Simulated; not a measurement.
**Zn11FeS12: input and output of an SCF run**

Zn11FeS12 is taken as a cell of a measured crystal with one cation replaced (not relaxed), 24 atoms in the cell. One Zn of COD entry 9011665 is replaced by Fe, with no charge compensation.

Theory: DFT, PBE+U, PAW, plane waves, scalar-relativistic.

Input file:

```yaml
crystal:
  lattice:
    - [11.43299634, 0.0, 0.0]
    - [-3.81099878, 6.60084352, 0.0]
    - [0.0, 0.0, 6.234]
  atoms:
    - { symbol: Zn, position: [0.22222222, 0.16666667, 0.0] }
    - { symbol: Zn, position: [0.22222222, 0.66666667, 0.0] }
    - { symbol: Zn, position: [0.55555556, 0.16666667, 0.0] }
    - { symbol: Zn, position: [0.55555556, 0.66666667, 0.0] }
    - { symbol: Zn, position: [0.88888889, 0.16666667, 0.0] }
    - { symbol: Fe, position: [0.88888889, 0.66666667, 0.0], spin: 0.4 }
    - { symbol: Zn, position: [0.11111111, 0.33333333, 0.5] }
    - { symbol: Zn, position: [0.11111111, 0.83333333, 0.5] }
    - { symbol: Zn, position: [0.44444444, 0.33333333, 0.5] }
    - { symbol: Zn, position: [0.44444444, 0.83333333, 0.5] }
    - { symbol: Zn, position: [0.77777778, 0.33333333, 0.5] }
    - { symbol: Zn, position: [0.77777778, 0.83333333, 0.5] }
    - { symbol: S, position: [0.22222222, 0.16666667, 0.375] }
    - { symbol: S, position: [0.22222222, 0.66666667, 0.375] }
    - { symbol: S, position: [0.55555556, 0.16666667, 0.375] }
    - { symbol: S, position: [0.55555556, 0.66666667, 0.375] }
    - { symbol: S, position: [0.88888889, 0.16666667, 0.375] }
    - { symbol: S, position: [0.88888889, 0.66666667, 0.375] }
    - { symbol: S, position: [0.11111111, 0.33333333, 0.875] }
    - { symbol: S, position: [0.11111111, 0.83333333, 0.875] }
    - { symbol: S, position: [0.44444444, 0.33333333, 0.875] }
    - { symbol: S, position: [0.44444444, 0.83333333, 0.875] }
    - { symbol: S, position: [0.77777778, 0.33333333, 0.875] }
    - { symbol: S, position: [0.77777778, 0.83333333, 0.875] }
magnetization:
  spin_polarized: true
hamiltonian:
  xc: pbe
  pseudopotentials: { kind: paw }
  hubbard: { sites: [{ species: Fe, l: d, u_eff: 5.3 }] }
basis:
  ecutwfc: 420
kpoints:
  mp_grid: { grid: [1, 2, 2] }
scf:
  occupations: { method: fermi_dirac, width: 0.05 }
  lower_state_search: "off"
output:
  forces: true
  stress: true
  write_density: true
  write_potential: true
  elf: true
  volumetric_format: npy
```

Launched as:
```sh
dft run input.yaml --threads 4 --pin off --max-ram 9216MiB --backend cpu --events-out ev --progress --plain --runs-dir out
```

Output (shortened):

```
Zn: projections on atomic orbitals take those of the free atom [Ar] 3d10 4s2, of charge +0.00 (hamiltonian.pseudopotentials.projection_atoms); the dataset's partial waves leave at most 6.8e-7 of an orbital's norm unspanned inside its sphere
Fe: projections on atomic orbitals take those of the free atom [Ne] 3s2 3p6 3d6 4s2, of charge +0.00 (hamiltonian.pseudopotentials.projection_atoms); the dataset's partial waves leave at most 1.1e-6 of an orbital's norm unspanned inside its sphere
S: projections on atomic orbitals take those of the free atom [Ne] 3s2 3p4, of charge +0.00 (hamiltonian.pseudopotentials.projection_atoms); the dataset's partial waves leave at most 1.6e-7 of an orbital's norm unspanned inside its sphere
Pseudopotentials: kind: paw
Pseudopotential: Zn, paw, valence charge 12, recommended cutoff 420 eV (normal), Zn.paw
Pseudopotential: Fe, paw, valence charge 16, recommended cutoff 420 eV (normal), Fe.paw
Pseudopotential: S, paw, valence charge 6, recommended cutoff 420 eV (normal), S.paw
Functional definition: PBE
Crystal: 24 atoms, lattice volume = 470.464 Å³
Basis set: ecut = 420 eV, 9221 PW (Γ), exchange–correlation on 160×108×90 points (8 copies of the dense FFT grid, shifted against one another)
Bands: 135, of which v1, the nominal top of the filled ones, is band 110 counted from 1 (109 counted from 0)
Symmetry: 1 space group operations
Space group: P1 (ITA 1), of the structure as read, at distance tolerance 7.8e-5 Å
Magnetic group: BNS 1.1 (UNI 1), of the structure as read, at distance tolerance 7.8e-5 Å
k-points: 4
Non-local potential: Zn, projectors of the file, l = 0: 2, l = 1: 2, l = 2: 3, l = 3: 1
Non-local potential: Fe, projectors of the file, l = 0: 3, l = 1: 2, l = 2: 3, l = 3: 1
Non-local potential: S, projectors of the file, l = 0: 2, l = 1: 2, l = 2: 2
Initial density: superposition of atomic densities (chi_scale 0.1, normalization cell, long waves kept (reshape's long-wave potential 0.24 eV rms))
Starting moments: Σ|m| = 0.4 μB on 1 of 24 sites
Initial wavefunctions: pseudopotential atomic-orbital guess
Functional: x = pbe(κ = 0.804, μ = 0.2195149727645171), c = pbe(β = 0.06672455060314922)
SCF iter   1: F=—  HF=-51827.047057 eV  |F-HF|=—  |Δ(HF+E_count)|=         —  Δρ=4.09e-2 (↑4.09e-2 ↓2.35e-2)  dr2=1.38e1  dr2_m=1.35e0  M=1.803 μB ∫|m|=1.812 μB  β_m=1.00  ethr=3.10e-3  ⟨swp⟩=5.8  Hψ=3901  notcnv=0  defer=44
preconditioner: auto → Kerker (q_TF=auto, 2.404 Å⁻¹)  [metal: Δε(μ)=0.059 eV  Ē_g=10.603 eV  σ=0.050 eV  W_gap=0.27  n_scr=108 (ndim 8)  ℏωp=24.9 eV  f_vac=0.006  D(μ)=6.95/eV (n_scr^D=34)]
spin=Collinear: Kerker preconditioning applied to the charge; magnetization (m = ρ↑ − ρ↓) channel mixes plain (no charge-response kernel on spin).
SCF iter   2: F=—  HF=-51827.205973 eV  |F-HF|=—  |Δ(HF+E_count)|=   1.59e-1  Δρ=3.25e-2 (↑1.57e-2 ↓3.25e-2)  dr2=5.78e0  dr2_m=9.97e-1  M=2.549 μB ∫|m|=2.587 μB  β_m=1.00  ethr=3.10e-3  ⟨swp⟩=2.5  Hψ=2218  notcnv=0  defer=116
SCF iter   3: F=—  HF=-51827.539436 eV  |F-HF|=—  |Δ(HF+E_count)|=   3.33e-1  Δρ=1.31e-2 (↑1.16e-2 ↓1.31e-2)  dr2=1.87e0  dr2_m=9.45e-2  M=2.469 μB ∫|m|=2.734 μB  β_m=1.00  ethr=2.63e-3  ⟨swp⟩=2.5  Hψ=1854  notcnv=0  defer=129
SCF iter   4: F=—  HF=-51828.112437 eV  |F-HF|=—  |Δ(HF+E_count)|=   5.73e-1  Δρ=9.77e-3 (↑9.77e-3 ↓6.88e-3)  dr2=1.18e0  dr2_m=2.76e-2  M=2.166 μB ∫|m|=2.900 μB  β_m=1.00  ethr=8.51e-4  ⟨swp⟩=2.5  Hψ=2096  notcnv=0  defer=140
SCF iter   5: F=—  HF=-51828.648232 eV  |F-HF|=—  |Δ(HF+E_count)|=   5.36e-1  Δρ=9.55e-3 (↑3.92e-3 ↓9.55e-3)  dr2=3.29e-1  dr2_m=1.66e-1  M=2.711 μB ∫|m|=3.159 μB  β_m=1.00  ethr=5.37e-4  ⟨swp⟩=2.6  Hψ=2205  notcnv=0  defer=138
SCF iter   6: F=—  HF=-51829.035169 eV  |F-HF|=—  |Δ(HF+E_count)|=   3.87e-1  Δρ=1.61e-2 (↑4.90e-3 ↓1.61e-2)  dr2=1.00e0  dr2_m=3.78e-1  M=3.466 μB ∫|m|=3.657 μB  β_m=1.00  ethr=1.50e-4  ⟨swp⟩=3.1  Hψ=1229  notcnv=0  defer=137
SCF iter   7: F=—  HF=-51829.405539 eV  |F-HF|=—  |Δ(HF+E_count)|=   3.70e-1  Δρ=1.39e-2 (↑3.78e-3 ↓1.39e-2)  dr2=1.14e0  dr2_m=2.34e-1  M=3.982 μB ∫|m|=4.056 μB  β_m=1.00  ethr=1.50e-4  ⟨swp⟩=2.4  Hψ=2048  notcnv=0  defer=137
SCF iter   8: F=—  HF=-51829.955735 eV  |F-HF|=—  |Δ(HF+E_count)|=   5.50e-1  Δρ=8.23e-3 (↑4.87e-3 ↓8.23e-3)  dr2=1.09e0  dr2_m=1.51e-2  M=4.000 μB ∫|m|=4.080 μB  β_m=1.00  ethr=1.50e-4  ⟨swp⟩=2.5  Hψ=1335  notcnv=0  defer=133
SCF iter   9: F=—  HF=-51830.422939 eV  |F-HF|=—  |Δ(HF+E_count)|=   4.67e-1  Δρ=7.01e-3 (↑5.46e-3 ↓7.01e-3)  dr2=1.03e0  dr2_m=3.38e-3  M=4.000 μB ∫|m|=4.084 μB  β_m=0.30  ethr=1.50e-4  ⟨swp⟩=2.5  Hψ=1137  notcnv=0  defer=133
Mixer restart at iter 9: flushing history
spin-set hold released at iteration 9 (site moments contracting): the magnetisation degrees of freedom join the quasi-Newton model from the next iteration; the mixer history was flushed
SCF iter  10: F=—  HF=-51830.596757 eV  |F-HF|=—  |Δ(HF+E_count)|=   1.74e-1  Δρ=4.32e-3 (↑3.16e-3 ↓4.32e-3)  dr2=4.20e-1  dr2_m=1.02e-2  M=4.000 μB ∫|m|=4.076 μB  β_m=0.57  ethr=1.50e-4  ⟨swp⟩=3.2  Hψ=2076  notcnv=0  defer=136
SCF iter  11: F=—  HF=-51830.846942 eV  |F-HF|=—  |Δ(HF+E_count)|=   2.50e-1  Δρ=2.33e-3 (↑1.49e-3 ↓2.33e-3)  dr2=2.05e-1  dr2_m=9.78e-4  M=4.000 μB ∫|m|=4.075 μB  β_m=0.56  ethr=1.50e-4  ⟨swp⟩=2.8  Hψ=2082  notcnv=0  defer=134
SCF iter  12: F=—  HF=-51830.826835 eV  |F-HF|=—  |Δ(HF+E_count)|=   2.01e-2  Δρ=6.88e-4 (↑6.88e-4 ↓6.22e-4)  dr2=6.09e-2  dr2_m=8.94e-5  M=4.000 μB ∫|m|=4.067 μB  β_m=0.78  ethr=9.31e-5  ⟨swp⟩=2.8  Hψ=2023  notcnv=0  defer=134
SCF iter  13: F=—  HF=-51830.822131 eV  |F-HF|=—  |Δ(HF+E_count)|=   4.70e-3  Δρ=5.32e-4 (↑5.11e-4 ↓5.32e-4)  dr2=1.84e-2  dr2_m=5.69e-5  M=4.000 μB ∫|m|=4.063 μB  β_m=0.74  ethr=2.77e-5  ⟨swp⟩=2.6  Hψ=1943  notcnv=0  defer=137
SCF iter  14: F=—  HF=-51830.819554 eV  |F-HF|=—  |Δ(HF+E_count)|=   2.58e-3  Δρ=4.96e-4 (↑4.96e-4 ↓4.49e-4)  dr2=8.77e-3  dr2_m=4.84e-5  M=4.000 μB ∫|m|=4.062 μB  β_m=0.66  ethr=8.36e-6  ⟨swp⟩=2.0  Hψ=1747  notcnv=0  defer=138
[... 32 iterations left out ...]
SCF iter  47: F=—  HF=-51830.816721 eV  |F-HF|=—  |Δ(HF+E_count)|=   1.64e-4  Δρ=5.51e-5 (↑3.45e-6 ↓5.51e-5)  dr2=4.47e-6  dr2_m=3.28e-6  M=4.000 μB ∫|m|=4.063 μB  β_m=0.41  ethr=2.69e-9  ⟨swp⟩=3.1  Hψ=2641  notcnv=0  defer=145
SCF iter  48: F=—  HF=-51830.816468 eV  |F-HF|=—  |Δ(HF+E_count)|=   2.53e-4  Δρ=4.12e-5 (↑2.95e-6 ↓4.12e-5)  dr2=2.70e-6  dr2_m=1.83e-6  M=4.000 μB ∫|m|=4.064 μB  β_m=1.00  ethr=2.03e-9  ⟨swp⟩=3.5  Hψ=2788  notcnv=0  defer=145
SCF iter  49: F=—  HF=-51830.816267 eV  |F-HF|=—  |Δ(HF+E_count)|=   2.02e-4  Δρ=9.42e-5 (↑6.02e-6 ↓9.42e-5)  dr2=1.18e-5  dr2_m=9.53e-6  M=4.000 μB ∫|m|=4.064 μB  β_m=0.80  ethr=1.23e-9  ⟨swp⟩=4.2  Hψ=3053  notcnv=0  defer=145  recentre
SCF iter  50: F=—  HF=-51830.816368 eV  |F-HF|=—  |Δ(HF+E_count)|=   1.02e-4  Δρ=3.68e-5 (↑4.28e-6 ↓3.68e-5)  dr2=2.11e-6  dr2_m=1.44e-6  M=4.000 μB ∫|m|=4.064 μB  β_m=0.90  ethr=1.23e-9  ⟨swp⟩=3.5  Hψ=2760  notcnv=0  defer=145
SCF iter  51: F=—  HF=-51830.816342 eV  |F-HF|=—  |Δ(HF+E_count)|=   2.60e-5  Δρ=3.36e-5 (↑1.93e-6 ↓3.36e-5)  dr2=1.57e-6  dr2_m=1.21e-6  M=4.000 μB ∫|m|=4.064 μB  β_m=0.95  ethr=9.58e-10  ⟨swp⟩=3.0  Hψ=2218  notcnv=0  defer=145
SCF iter  52: F=—  HF=-51830.816333 eV  |F-HF|=—  |Δ(HF+E_count)|=   9.90e-6  Δρ=2.85e-5 (↑2.19e-6 ↓2.85e-5)  dr2=1.11e-6  dr2_m=8.74e-7  M=4.000 μB ∫|m|=4.064 μB  β_m=0.97  ethr=7.15e-10  ⟨swp⟩=2.9  Hψ=1882  notcnv=0  defer=145
SCF iter  53: F=—  HF=-51830.816320 eV  |F-HF|=—  |Δ(HF+E_count)|=   1.23e-5  Δρ=2.64e-5 (↑2.06e-6 ↓2.64e-5)  dr2=9.08e-7  dr2_m=7.50e-7  M=4.000 μB ∫|m|=4.064 μB  β_m=0.99  ethr=5.02e-10  ⟨swp⟩=3.0  Hψ=2204  notcnv=0  defer=145
SCF iter  54: F=—  HF=-51830.816305 eV  |F-HF|=—  |Δ(HF+E_count)|=   1.51e-5  Δρ=3.06e-5 (↑1.72e-6 ↓3.06e-5)  dr2=1.15e-6  dr2_m=1.01e-6  M=4.000 μB ∫|m|=4.064 μB  β_m=0.99  ethr=4.13e-10  ⟨swp⟩=3.1  Hψ=2681  notcnv=0  defer=145
SCF iter  55: F=—  HF=-51830.816311 eV  |F-HF|=—  |Δ(HF+E_count)|=   5.85e-6  Δρ=2.54e-5 (↑8.37e-7 ↓2.54e-5)  dr2=7.81e-7  dr2_m=6.94e-7  M=4.000 μB ∫|m|=4.064 μB  β_m=0.17  ethr=4.13e-10  ⟨swp⟩=3.0  Hψ=1960  notcnv=0  defer=145
SCF iter  56: F=—  HF=-51830.816318 eV  |F-HF|=—  |Δ(HF+E_count)|=   6.70e-6  Δρ=1.27e-5 (↑1.35e-6 ↓1.27e-5)  dr2=2.53e-7  dr2_m=1.72e-7  M=4.000 μB ∫|m|=4.064 μB  β_m=0.69  ethr=3.55e-10  ⟨swp⟩=3.0  Hψ=1907  notcnv=0  defer=145
SCF iter  57: F=—  HF=-51830.816304 eV  |F-HF|=—  |Δ(HF+E_count)|=   1.37e-5  Δρ=8.40e-6 (↑1.08e-6 ↓8.40e-6)  dr2=1.53e-7  dr2_m=7.49e-8  M=4.000 μB ∫|m|=4.064 μB  β_m=1.00  ethr=1.15e-10  ⟨swp⟩=3.8  Hψ=2765  notcnv=0  defer=145
SCF iter  58: F=—  HF=-51830.816310 eV  |F-HF|=—  |Δ(HF+E_count)|=   5.88e-6  Δρ=1.22e-5 (↑1.98e-6 ↓1.22e-5)  dr2=2.24e-7  dr2_m=1.57e-7  M=4.000 μB ∫|m|=4.064 μB  β_m=1.00  ethr=6.95e-11  ⟨swp⟩=3.4  Hψ=2705  notcnv=0  defer=145
SCF iter  59: F=—  HF=-51830.816306 eV  |F-HF|=—  |Δ(HF+E_count)|=   3.47e-6  Δρ=8.55e-6 (↑2.24e-6 ↓8.55e-6)  dr2=1.37e-7  dr2_m=7.57e-8  M=4.000 μB ∫|m|=4.064 μB  β_m=1.00  ethr=6.95e-11  ⟨swp⟩=3.1  Hψ=2681  notcnv=0  defer=145
SCF iter  60: F=—  HF=-51830.816304 eV  |F-HF|=—  |Δ(HF+E_count)|=   2.84e-6  Δρ=5.38e-6 (↑1.72e-6 ↓5.38e-6)  dr2=6.18e-8  dr2_m=3.01e-8  M=4.000 μB ∫|m|=4.064 μB  β_m=1.00  ethr=4.55e-11  ⟨swp⟩=18.9  Hψ=9927  notcnv=0
SCF iter  61: F=-51830.816302 eV  HF=-51830.816302 eV  |F-HF|=2.96e-8  |Δ(HF+E_count)|=   1.65e-6  Δρ=3.60e-6 (↑9.53e-7 ↓3.60e-6)  dr2=2.96e-8  dr2_m=1.29e-8  M=4.000 μB ∫|m|=4.064 μB  ethr=2.81e-11  ⟨swp⟩=10.4  Hψ=7975  notcnv=0
The SCF converged. Along the directions that its mixing steps explored, a Ritz value of the dielectric operator 1 − χ₀K read negative at each of the last 4 readings (its real part and the size of its imaginary part sum to between -0.033 and -0.032).
SCF 1 converged in 61 iterations: F = -51830.816302 eV  dr2 = 2.96e-8
  greatest PAW one-centre occupation: 1.004 electrons in one spin orbital (limit 2), on the Fe atom at site 5 (counted from 0), in its partial waves of l = 1
No search for a lower state was made along the close's negative reading: the deck asks for none (scf.lower_state_search: off) (following: asked_to_warn; scf.lower_state_search in the input reference).
SCF converged after 61 iterations
Magnetization: 4.0000 μB (112.0000 up, 108.0000 down)
Absolute magnetization: 4.0647 μB (∫|ρ↑−ρ↓|, with the PAW one-centre terms)
Spin contamination: 0.0145 ħ² per cell (⟨S²⟩ above its minimum at these occupations)
Per-site moments (μB) at R_I (Å): [(0.0031, 0.9628), (0.0012, 0.9628), (0.0030, 0.9628), (0.0013, 0.9628), (0.0058, 0.9628), (3.4268, 0.9628), (0.0001, 0.9628), (0.0054, 0.9628), (7.6312e-5, 0.9628), (-3.4258e-5, 0.9628), (0.0031, 0.9628), (0.0053, 0.9628), (0.0015, 0.9628), (0.0016, 0.9628), (0.0009, 0.9628), (0.0015, 0.9628), (0.0023, 0.9628), (0.0172, 0.9628), (0.0015, 0.9628), (0.0225, 0.9628), (0.0027, 0.9628), (0.0078, 0.9628), (0.0226, 0.9628), (0.0265, 0.9628)]
Free energy (F): -51830.816302 eV
Harris-Foulkes:  -51830.816302 eV  (|F-HF|=2.96e-8)
Internal energy: -51830.816302 eV  (E = F + TS)
E sigma→0 (E₀):  -51830.816302 eV
Fermi energy:    7.206328 eV
--- Per-component energies (eV) ---
  E_band       = -333.379210
  E_kinetic    = 3075.936325
  E_local      = -25837.553911  (includes V_loc(G=0)·N_el)
  E_nonlocal   = 7327.753415
  E_hartree    = 10812.129681
  E_xc         = -2792.486537
  E_vxc        = -1773.004443  (∫ρ·V_xc dr)
  E_hubbard    = 0.968822  (on-site DFT+U / exact-exchange correction)
  E_vhub       = -14.751767  (the Hubbard potential's part of the band-sum identity)
  E_paw        = -28685.329919  (= ΣΔE_a)
  E_vpaw       = -4736.029609  (= ΣTr[D̂ρ^β])
  E_aug_tail   = -0.003259  (compensation charges beyond the density's cutoff)
  E_ewald      = -15732.230919
  E_smearing   = -0.000000  (= −TS)
  E_closure    = 0.000000  (closes the sum)
  Σ components = -51830.816302   (vs F -51830.816302, Δ=0.00e0)
--- Forces (eV/Å), atoms counted from 1 ---
  atom   1  Zn     0.02006615    -0.01496930     0.02868619
  atom   2  Zn     0.01254190     0.01632631     0.00590904
  atom   3  Zn     0.00891032    -0.04376628     0.03466191
  atom   4  Zn     0.00303815     0.01402889     0.00597613
  atom   5  Zn    -0.00529330    -0.02444512     0.02882018
  atom   6  Fe     0.00409046     0.01851815    -0.03288128
  atom   7  Zn    -0.00933657     0.02553435     0.03148001
  atom   8  Zn    -0.00513475     0.04399256     0.04422717
  atom   9  Zn    -0.00346073     0.02438349     0.03349201
  atom  10  Zn    -0.00671441     0.03039988     0.03919410
  atom  11  Zn    -0.01140824     0.00189911     0.05675883
  atom  12  Zn    -0.01245841     0.04675418     0.04334895
  atom  13  S      0.00391822    -0.02096427    -0.03809269
  atom  14  S     -0.00141960    -0.02049591    -0.02788165
  atom  15  S      0.00168196    -0.01546935    -0.04351829
  atom  16  S      0.01195611    -0.01935859    -0.02884662
  atom  17  S      0.01219690    -0.02023954    -0.04843636
  atom  18  S      0.00750095     0.00012761     0.39149422
  atom  19  S     -0.01116584     0.00824462    -0.03352119
  atom  20  S      0.38256490     0.14426880    -0.10782295
  atom  21  S     -0.00631443     0.01640843    -0.03062014
  atom  22  S     -0.00653638    -0.00280548    -0.02036007
  atom  23  S      0.00105470    -0.35011421    -0.22465015
  atom  24  S     -0.39026773     0.14173404    -0.10742559
  max |Σ_I F_I| component: 1.03e-5 eV/Å
--- Stress (GPa, compression-positive) ---
        3.575054      -0.053461      -0.000158
       -0.053486       2.390720       0.085244
       -0.000143       0.085274       2.655950
  P = ⅓ Tr σ = 2.8739 GPa (28.739 kbar)
--- Band table (eV; the first three rows and the last of 8) ---
k-point 0 ↑: bands = ["-83.0856", "-49.6880", "-49.6156", "-48.0453", "-7.1691", "-6.5655", "-6.5423", "-6.2799", "-6.2684", "-6.2542", "-6.2288", "-5.9744", "-5.9675", "-5.9353", "-5.9288", "-5.9125", "-0.4388", "-0.4292", "-0.3456", "-0.3370", "-0.3329", "-0.3200", "-0.3094", "-0.3001", "-0.2741", "-0.2605", "-0.2511", "-0.2461", "-0.2416", "-0.2391", "-0.2201", "-0.2133", "-0.2054", "-0.1460", "-0.1232", "-0.1124", "-0.0983", "-0.0974", "-0.0900", "-0.0808", "-0.0777", "-0.0542", "-0.0405", "-0.0246", "-0.0171", "0.0013", "0.0233", "0.0334", "0.0398", "0.0432", [...]
k-point 1 ↑: bands = ["-83.0856", "-49.6880", "-49.6156", "-48.0453", "-6.7518", "-6.7320", "-6.2902", "-6.2702", "-6.2592", "-6.2457", "-6.1216", "-6.0961", "-6.0790", "-6.0733", "-6.0720", "-6.0700", "-0.4919", "-0.4583", "-0.3460", "-0.3451", "-0.3395", "-0.3335", "-0.3256", "-0.3175", "-0.3090", "-0.3036", "-0.3002", "-0.2962", "-0.2850", "-0.2843", "-0.2676", "-0.2578", "-0.1891", "-0.1742", "-0.1707", "-0.1692", "-0.1496", "-0.1474", "-0.1432", "-0.1416", "-0.1348", "-0.1289", "-0.1232", "-0.1220", "-0.1070", "-0.0771", "-0.0602", "-0.0533", "-0.0416", "-0.0340", [...]
k-point 2 ↑: bands = ["-83.0856", "-49.6880", "-49.6156", "-48.0453", "-6.7960", "-6.7771", "-6.6563", "-6.6306", "-6.1344", "-6.1250", "-6.0573", "-6.0427", "-5.9954", "-5.9919", "-5.9448", "-5.9414", "-0.4569", "-0.4096", "-0.3431", "-0.3334", "-0.3233", "-0.3130", "-0.2935", "-0.2812", "-0.2767", "-0.2688", "-0.2622", "-0.2617", "-0.2538", "-0.2464", "-0.1903", "-0.1807", "-0.1651", "-0.1587", "-0.1540", "-0.1479", "-0.1405", "-0.1227", "-0.1166", "-0.0987", "-0.0866", "-0.0669", "-0.0310", "-0.0026", "0.0091", "0.0355", "0.0465", "0.0554", "0.0591", "0.0708", "0.0785", [...]
k-point 3 ↓: bands = ["-79.0195", "-45.3751", "-45.3513", "-44.7089", "-6.4298", "-6.4145", "-6.4114", "-6.3786", "-6.3230", "-6.2986", "-6.2933", "-6.2484", "-6.0069", "-5.9780", "-5.9739", "-5.9497", "-0.3481", "-0.3394", "-0.3324", "-0.3283", "-0.3176", "-0.3052", "-0.2971", "-0.2846", "-0.2350", "-0.2262", "-0.2162", "-0.2148", "-0.2140", "-0.2087", "-0.2022", "-0.1998", "-0.1975", "-0.1935", "-0.1900", "-0.1869", "-0.1769", "-0.1715", "-0.1625", "-0.1591", "-0.1551", "-0.1526", "-0.1502", "-0.1320", "-0.1287", "-0.0186", "-0.0146", "0.0086", "0.0256", "0.0859", [...]
```

Among 12 converged runs of this cell from various starts and settings, this end is 0.7 meV/atom above the lowest found (spin-polarised, site moments Fe6 3.43 μB, total 4.00 μB per cell, a gap of 2.16 eV on the k-mesh).

A static U favours moments and orbital order; the result depends on U and need not be the measured state. With one magnetic atom in the cell its copies can only be parallel; orders in a larger cell may lie lower. The mesh is coarse, so energy differences (and at times their sign) aren't converged.

The run took 32 s on 4 threads of INTEL(R) XEON(R) PLATINUM 8581C CPU @ 2.30GHz (Emerald Rapids), with other jobs on the host, peak memory 1.8 GiB.
